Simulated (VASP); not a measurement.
# Si63C64 (a cell with a defect) in VASP: hyperfine couplings with PBE

Aim: the hyperfine couplings of Si63C64 (a cell with a defect) with PBE.

Program: VASP 6.6.1. These are calculated values, not measurements. Logs are shortened: lines on timing, memory, paths and dates and some standing lists are left out, and cuts for length are marked.

## Step 1: The crystal as given

The cell holds a defect, 127 atoms: a = 12.376 Å, b = 12.376 Å, c = 10.130 Å, α = 90.00°, β = 90.00°, γ = 120.00°.

The cell was built by a generator and needn't be a form met in nature.

## Step 2: Hyperfine couplings, PBE, collinear spin, ferromagnetic start

INCAR reads:

```
PREC = Accurate
ENCUT = 420
EDIFF = 1E-7
ISMEAR = 0
SIGMA = 0.01
LREAL = False
LASPH = True
NELM = 80
ALGO = Fast
ISIF = 2
LWAVE = False
LCHARG = False
ISPIN = 2
MAGMOM = 0 0 0 0 0 0 0 0 0 0 0 0 0 0 0 0 0 0 0 0 0 0 0 0 0 0 0 0 0 0 0 0 0 0 0 0 0 0 0 0 0 0 0 0 0 0 0 0 0 0 0 0 0 0 0 0 0 0 0 0 0 0 0 0.75 0 0 0.75 0 0 0 0 0 0 0 0 0 0 0 0 0 0 0 0 0 0 0 0 0 0 0 0 0 0 0 0 0 0 0 0 0 0 0 0 0 0 0 0 0 0 0 0 0 0 0 0.75 0 0 0 0 0 0 0 0 0 0 0 0.75
LORBIT = 11
NUPDOWN = 3
GGA = PE
LHYPERFINE = True
NELECT = 509
ISYM = 0
LDMATRIX = True
NGYROMAG = -8.4655 10.7084
LEFG = True
LUSENCCL = False
```

KPOINTS reads:

```
Automatic mesh
0
Gamma
  1 1 1
```

POSCAR reads:

```
Si63C64
1.0
   12.3760000000      0.0000000000      0.0000000000
   -6.1880000000     10.7179304000      0.0000000000
    0.0000000000      0.0000000000     10.1300000000
Si C
63 64
Direct
    0.0833994000      0.1667988000      0.2489591000
    1.0000000000      1.0000000000      0.4986957000
    0.1666646000      0.0833323000      0.7503127000
    0.0004478000      0.2492700000      0.0002163000
    0.0833626000      0.4166779000      0.2496608000
    0.0004484000      0.2503973000      0.4999127000
[... 119 lines left out ...]
    0.7496896000      0.7500039000      0.6862936000
    0.9080248000      0.8160496000      0.9314908000
```

Potentials or basis: VASP PAW PBE potentials, release 64 (Si, C).

Launch:

```bash
> cat potpaw_PBE.64/Si/POTCAR potpaw_PBE.64/C/POTCAR > POTCAR
> mpirun -np 1 vasp_std > vasp.out
```

OUTCAR:

```text
PREC = Accurate
   ENCUT = 420
   EDIFF = 1E-7
   ISMEAR = 0
   LREAL = False
   LASPH = True
   NELM = 80
   ISIF = 2
   ISPIN = 2
   LORBIT = 11
   NUPDOWN = 3
   GGA = PE
   NELECT = 509
   ISYM = 0

 ion  position               nearest neighbor table
   1  0.083  0.167  0.249-  64 1.84  68 1.89  84 1.89  65 1.92   4 3.08  20 3.08  17 3.09  49 3.09
                             5 3.09  21 3.09  13 3.10  61 3.10   2 3.10  22 3.11   6 3.11
   2  0.000  0.000  0.499-  77 1.90 125 1.90  65 1.90  66 1.91  22 3.10  18 3.10  50 3.10  62 3.10
                             6 3.10  14 3.10  13 3.10   1 3.10  61 3.10   3 3.11  63 3.11  51 3.11
   3  0.167  0.083  0.750-  67 1.84  66 1.90  82 1.90  86 1.90  19 3.09  23 3.09   7 3.09  15 3.09
                            16 3.09  20 3.09  51 3.09  63 3.09  18 3.10  22 3.10   2 3.11
   4  0.000  0.249  0.000- 115 1.83  71 1.89  68 1.90 119 1.91  20 3.07   1 3.08  48 3.09  49 3.09
                            51 3.09  24 3.10   5 3.10  52 3.10   7 3.10  55 3.10   8 3.11
   5  0.083  0.417  0.250-  68 1.89  72 1.89  88 1.90  69 1.91   1 3.09   8 3.09  21 3.09  53 3.09
                            25 3.09   9 3.09  49 3.09  24 3.10   6 3.10   4 3.10  10 3.10  26 3.10
   6  0.000  0.250  0.500-  65 1.88  70 1.89  69 1.89 113 1.90  22 3.09  26 3.09   7 3.09  10 3.09
                            54 3.09   2 3.10  55 3.10   5 3.10  50 3.10  51 3.10  49 3.11   1 3.11
   7  0.166  0.333  0.749-  86 1.89  70 1.89  90 1.90  71 1.91  55 3.09  23 3.09   3 3.09  51 3.09
                            22 3.09   6 3.09  26 3.10  11 3.10  27 3.10   4 3.10  20 3.10  24 3.10
   8  0.000  0.500  0.000- 119 1.88 123 1.88  75 1.89  72 1.90  24 3.09  28 3.09   5 3.09   9 3.09
                            53 3.09  52 3.10  56 3.10  11 3.10  55 3.10  59 3.10   4 3.11  12 3.11
   9  0.083  0.667  0.250-  76 1.89  72 1.89  92 1.90  73 1.91  13 3.09   8 3.09  29 3.09  53 3.09
[... 159 lines left out ...]
 114  0.750  1.000  0.686-  50 1.89  47 1.89  35 1.89  51 1.90
 115  0.908  0.092  0.931-  48 1.83   4 1.83  51 1.84
 116  0.750  0.250  0.187-  33 1.90  53 1.90  49 1.90  52 1.90
 117  0.833  0.417  0.438-  54 1.89  58 1.89  10 1.90  53 1.91
 118  0.750  0.250  0.687-  39 1.90  54 1.90  35 1.90  55 1.90
 119  0.917  0.334  0.938-   8 1.88  52 1.89  55 1.91   4 1.91
 120  0.750  0.500  0.187-  37 1.90  53 1.90  57 1.90  56 1.90
 121  0.833  0.667  0.438-  58 1.89  14 1.90  62 1.90  57 1.91
 122  0.750  0.500  0.687-  39 1.90  58 1.90  59 1.90  43 1.90
 123  0.917  0.583  0.938-   8 1.88  56 1.89  59 1.91  12 1.91
 124  0.750  0.750  0.187-  41 1.89  61 1.89  57 1.89  60 1.90
 125  0.832  0.916  0.439-  50 1.88  62 1.88   2 1.90  61 1.92
 126  0.750  0.750  0.686-  62 1.89  47 1.89  43 1.89  63 1.90
 127  0.908  0.816  0.931-  12 1.83  60 1.83  63 1.84

IMPORTANT INFORMATION: All symmetrisations will be switched off!
NOSYMM: (Re-)initialisation of all symmetry stuff for point group C_1.

----------------------------------------------------------------------------------------

                                     Primitive cell

  volume of cell :    1343.6949

  direct lattice vectors                    reciprocal lattice vectors
    12.376000000  0.000000000  0.000000000     0.080801551  0.046650797 -0.000000000
    -6.188000000 10.717930400  0.000000000     0.000000000  0.093301595  0.000000000
     0.000000000  0.000000000 10.130000000     0.000000000 -0.000000000  0.098716683

  length of vectors
    12.376000000 12.376000002 10.130000000     0.093301595  0.093301595  0.098716683

  position of ions in fractional coordinates (direct lattice)
     0.083399400  0.166798800  0.248959100
     0.000000000  0.000000000  0.498695700
     0.166664600  0.083332300  0.750312700
     0.000447800  0.249270000  0.000216300
     0.083362600  0.416677900  0.249660800
     0.000448400  0.250397300  0.499912700
[... 119 lines left out ...]
     0.749689600  0.750003900  0.686293600
     0.908024800  0.816049600  0.931490800

  ion indices of the primitive-cell ions
   primitive index   ion index
                 1           1
                 2           2
                 3           3
                 4           4
                 5           5
                 6           6
[... 854 lines left out ...]
  free  energy   TOTEN  =      -938.8124908765 eV

  energy  without entropy=     -938.8124908765  energy(sigma->0) =     -938.81249088

 Electric field gradients (V/A^2)
---------------------------------------------------------------------
 ion       V_xx      V_yy      V_zz      V_xy      V_xz      V_yz
---------------------------------------------------------------------
   1       4.425   -18.798    14.373    -0.000    -0.000    -0.478
   2      -3.582    -3.582     7.165    -0.000     0.000    -0.000
   3       4.036     8.196   -12.232    -3.602    -7.341    -4.239
   4       7.030   -12.073     5.043   -10.216    -1.714   -12.352
   5      -0.551    -3.017     3.568     0.104    -0.210    -1.377
   6      -2.727     0.411     2.316     1.754     0.527    -0.448
[... 119 lines left out ...]
 126      -1.074    -0.038     1.113    -0.175    -0.616    -0.107
 127     -16.257    21.903    -5.646    -0.001     0.000    12.143
---------------------------------------------------------------------

 Electric field gradients after diagonalization (V/A^2)
 (convention: |V_zz| > |V_xx| > |V_yy|)
----------------------------------------------------------------------
 ion       V_xx      V_yy      V_zz     asymmetry (V_yy - V_xx)/ V_zz
----------------------------------------------------------------------
   1      14.380     4.425   -18.805       0.529
   2      -3.582    -3.582     7.165       0.000
   3      10.275     5.916   -16.192       0.269
   4      14.066     7.860   -21.926       0.283
   5      -3.295    -0.561     3.856       0.709
   6       2.421     1.165    -3.586       0.350
[... 119 lines left out ...]
 126      -1.267    -0.010     1.277       0.985
 127     -16.257   -10.234    26.491       0.227
----------------------------------------------------------------------

           NMR quadrupolar parameters

 Cq : quadrupolar parameter    Cq=e*Q*V_zz/h
 eta: asymmetry parameters     (V_yy - V_xx)/ V_zz
 Q  : nuclear electric quadrupole moment in mb (millibarn)
----------------------------------------------------------------------
 ion       Cq(MHz)       eta       Q (mb)
----------------------------------------------------------------------
   1      -0.045       0.529       1.000
   2       0.017       0.000       1.000
   3      -0.039       0.269       1.000
   4      -0.053       0.283       1.000
   5       0.009       0.709       1.000
   6      -0.009       0.350       1.000
[... 119 lines left out ...]
 126       0.003       0.985       1.000
 127       0.064       0.227       1.000
----------------------------------------------------------------------

 Fermi contact (isotropic) hyperfine coupling parameter (MHz)
 -------------------------------------------------------------
  ion      A_pw      A_1PS     A_1AE     A_1c      A_tot
 -------------------------------------------------------------
   1      -0.036    -0.036     5.981     0.003     5.981
   2      -0.007    -0.007    -1.272    -0.036    -1.272
   3      -0.036    -0.036     5.784    -0.006     5.785
   4      -0.038    -0.038     7.500     0.024     7.500
   5      -0.002    -0.002     0.424     0.002     0.424
   6       0.008     0.008     0.122     0.019     0.123
[... 119 lines left out ...]
 126       0.339     0.341     1.580    -0.593     1.578
 127      10.806    10.885    46.140   -19.044    46.061
 -------------------------------------------------------------

 Dipolar hyperfine coupling parameters (MHz)
 ---------------------------------------------------------------------
  ion      A_xx      A_yy      A_zz      A_xy      A_xz      A_yz
 ---------------------------------------------------------------------
   1       0.184    -0.257     0.073    -0.000    -0.000     0.304
   2       0.262     0.262    -0.524    -0.000    -0.000     0.000
   3       0.009     0.187    -0.197    -0.154    -0.457    -0.264
   4       0.145    -0.333     0.188     0.104    -0.035    -0.043
   5       0.049    -0.011    -0.038     0.070    -0.010    -0.060
   6      -0.049     0.179    -0.129     0.210     0.210    -0.111
[... 119 lines left out ...]
 126      -0.087    -0.429     0.516     0.347     0.764     0.223
 127     -16.142    27.423   -11.281    -0.000     0.000    14.898
 ---------------------------------------------------------------------

 Total hyperfine coupling parameters after diagonalization (MHz)
 (convention: |A_zz| > |A_xx| > |A_yy|)
 ----------------------------------------------------------------------
  ion      A_xx      A_yy      A_zz     asymmetry (A_yy - A_xx)/ A_zz
 ----------------------------------------------------------------------
   1       6.165     5.543     6.234      -0.100
   2      -1.010    -1.010    -1.796      -0.000
   3       6.061     5.115     6.177      -0.153
   4       7.633     7.143     7.723      -0.063
   5       0.412     0.327     0.532      -0.161
   6      -0.268     0.209     0.427       1.116
[... 119 lines left out ...]
 126       1.175     0.850     2.707      -0.120
 127      29.919    29.710    78.554      -0.003
 ---------------------------------------------------------------------

 Spin-spin contribution to zero-field splitting tensor (MHz)
 ---------------------------------------------------------------
      D_xx      D_yy      D_zz      D_xy      D_xz      D_yz
 ---------------------------------------------------------------
      8.770     8.768   -17.538    -0.002     0.000     0.000
 ---------------------------------------------------------------

 after diagonalization
 ---------------------------------------------
     D_diag          eigenvector (x,y,z)
 ---------------------------------------------
      8.766       0.533     0.846     0.000
      8.771       0.846    -0.533     0.000
    -17.538      -0.000    -0.000     1.000
---------------------------------------------

 total charge

# of ion       s       p       d       tot
------------------------------------------
    1        0.704   0.974   0.000   1.678
    2        0.701   0.952   0.000   1.654
    3        0.704   0.973   0.000   1.678
    4        0.704   0.975   0.000   1.679
    5        0.705   0.966   0.000   1.670
    6        0.703   0.969   0.000   1.672
[... 119 lines left out ...]
  126        0.834   1.710   0.000   2.544
  127        0.862   1.629   0.000   2.491
--------------------------------------------------
tot         97.866 169.865   0.000 267.731

 magnetization (x)

# of ion       s       p       d       tot
------------------------------------------
    1       -0.002  -0.004   0.000  -0.006
    2        0.000  -0.001   0.000  -0.001
    3       -0.002  -0.004   0.000  -0.006
    4       -0.002  -0.004   0.000  -0.007
    5       -0.000  -0.000   0.000  -0.000
    6        0.000   0.001   0.000   0.001
[... 119 lines left out ...]
  126        0.001   0.009   0.000   0.009
  127        0.022   0.277   0.000   0.298
--------------------------------------------------
tot          0.095   1.431   0.000   1.526
```

Run time: 68 min. Hardware: 1 × NVIDIA H100 80GB with 1 thread of AMD EPYC 7R13 (Zen 3), shared host; peak memory 2.3 GiB.

What came out:

```yaml
Free_energy: -938.8125 eV
Largest_force: 0.008 eV/Å
Net_moment: 3.00 μB per cell
Site_moments: Si -0.01, -0.00, +0.00, +0.01; C +0.31, +0.02, +0.03, +0.30, +0.00, +0.01, -0.00 μB
Valence_electrons_inside_the_program's_atomic_spheres: Si 1.68, 1.65, 1.67; C 2.49, 2.54, 2.53
```

Forces in eV/Å, atoms in the order of the input:
```
Si   0.000  0.002  0.002
Si   0.000  0.000  0.001
Si  -0.001  0.000  0.003
Si   0.001 -0.001  0.000
Si  -0.001 -0.002 -0.001
Si  -0.002 -0.001  0.003
Si   0.000 -0.003 -0.003
Si  -0.006 -0.003  0.002
Si  -0.002  0.000 -0.001
Si  -0.003 -0.002  0.001
Si  -0.004 -0.003 -0.004
Si   0.000  0.001  0.000
Si   0.002 -0.001  0.002
Si  -0.001 -0.001  0.003
Si  -0.003  0.001 -0.003
Si  -0.001 -0.001  0.000
Si  -0.001  0.000  0.000
Si   0.000  0.002  0.003
Si  -0.003 -0.001  0.001
Si  -0.001  0.000  0.000
Si   0.001 -0.002 -0.001
Si   0.002 -0.001  0.003
Si  -0.002 -0.002  0.001
Si   0.000 -0.003 -0.001
Si   0.000  0.000 -0.006
Si   0.000 -0.002 -0.004
Si   0.004 -0.003 -0.004
Si  -0.003  0.002 -0.001
Si  -0.001  0.002 -0.001
Si  -0.002  0.001 -0.004
Si   0.000  0.005 -0.004
Si   0.000  0.007  0.002
Si   0.000  0.003  0.002
Si   0.000  0.003  0.001
Si   0.003 -0.001  0.001
Si  -0.001  0.000  0.003
Si   0.003 -0.002  0.002
Si   0.004  0.002  0.002
Si   0.000  0.000 -0.003
Si   0.006 -0.003  0.002
Si   0.002  0.000 -0.001
Si   0.003 -0.002  0.001
Si   0.001  0.003  0.001
Si   0.003  0.002 -0.001
Si   0.001  0.002 -0.001
Si   0.002  0.001 -0.004
Si   0.003  0.001 -0.003
Si   0.001 -0.001  0.000
Si   0.001  0.000  0.000
Si   0.000  0.002  0.003
Si   0.001  0.000  0.003
Si   0.001  0.000  0.003
Si  -0.003 -0.002  0.002
Si  -0.004  0.002  0.002
Si   0.002 -0.002  0.001
Si   0.000  0.001  0.003
Si   0.000  0.001  0.000
Si   0.000 -0.005  0.002
Si  -0.001  0.003  0.001
Si   0.000  0.001  0.000
Si  -0.002 -0.001  0.002
Si   0.001 -0.001  0.003
Si   0.000  0.001  0.003
C    0.000  0.000  0.006
C    0.000 -0.004  0.003
C    0.000  0.000  0.002
C    0.001  0.000  0.004
C    0.000 -0.002  0.001
C    0.001 -0.002 -0.004
C   -0.001  0.001 -0.001
C    0.000  0.004  0.001
C    0.003  0.002 -0.002
C   -0.001  0.002 -0.004
C    0.000  0.000 -0.001
C    0.003  0.002  0.001
C   -0.002  0.001  0.001
C   -0.004  0.002  0.003
C    0.000 -0.002 -0.001
C    0.003 -0.002  0.001
C   -0.002  0.001  0.001
C   -0.004 -0.003 -0.002
C    0.002  0.000 -0.001
C    0.000  0.000  0.001
C    0.000 -0.002  0.001
C   -0.001 -0.002 -0.004
C    0.001  0.001 -0.001
C    0.000  0.000  0.001
C    0.000  0.000 -0.007
C    0.000  0.000 -0.003
C    0.000  0.001  0.002
C   -0.003  0.002  0.001
C    0.000  0.000 -0.007
C   -0.002  0.000 -0.004
C    0.001  0.000  0.002
C    0.000 -0.003  0.001
C    0.000 -0.004 -0.002
C    0.000 -0.008  0.000
C    0.000  0.000 -0.001
C    0.000  0.000  0.001
C    0.000  0.000 -0.004
C   -0.007  0.004  0.000
C   -0.001 -0.001  0.002
C    0.000  0.000  0.005
C   -0.003  0.002 -0.002
C    0.001  0.002 -0.004
C    0.000  0.000 -0.001
C    0.000  0.000  0.001
C    0.000  0.000 -0.007
C    0.002  0.000 -0.004
C   -0.001  0.000  0.002
C   -0.003 -0.002  0.001
C    0.002  0.001  0.001
C    0.004 -0.003 -0.002
C   -0.002  0.000 -0.001
C   -0.001  0.000  0.004
C    0.000  0.000 -0.004
C    0.007  0.004  0.000
C    0.001 -0.001  0.002
C    0.000  0.000  0.001
C    0.000 -0.001 -0.004
C    0.000  0.005 -0.002
C    0.000  0.002  0.002
C    0.000  0.000  0.001
C    0.002  0.001  0.001
C    0.004  0.002  0.003
C    0.000 -0.002 -0.001
C    0.000 -0.001  0.004
```

Caveat: the cell carries a net charge on a neutralising background, which shifts energy and pressure; the total moment is fixed, so each spin has its own Fermi level.
